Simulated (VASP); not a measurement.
# Pb: self-consistent run

Pb, I4/mmm (no. 139), 1 atom in the cell. PBE; PAW potentials Pb_d (PBE set).

What the run is for: stress.

## Input

INCAR:
```
SYSTEM = Pb
GGA = PE
ISMEAR = 1
SIGMA = 0.05
LWAVE = .False.
LCHARG = .False.
ISIF = 2
PREC = Accurate
LASPH = .True.
LREAL = .False.
ALGO = Normal
EDIFF = 1E-8
NELM = 120
GGA_COMPAT = .False.
ENCUT = 620
NBANDS = 25
```

KPOINTS:
```
Automatic mesh
0
Gamma
  18 18 18
  0 0 0
```

POSCAR:
```
Pb
1.0
    0.0000000000      2.4750200000      2.4997702000
    2.4750200000      0.0000000000      2.4997702000
    2.4750200000      2.4750200000      0.0000000000
Pb
1
Direct
    0.0000000000      0.0000000000      0.0000000000
```

Commands:
```
cat potpaw_PBE.64/Pb_d/POTCAR > POTCAR
mpirun -np 1 vasp_std > vasp.out
```

## Result

- Pressure (GPa): 1.88
- Gap on the mesh (eV): 0.000
- Fermi level (eV): 7.222

VASP 6.6.1 took 236 s on 1 core (AMD EPYC 9R45 (Zen 5)), a shared host.
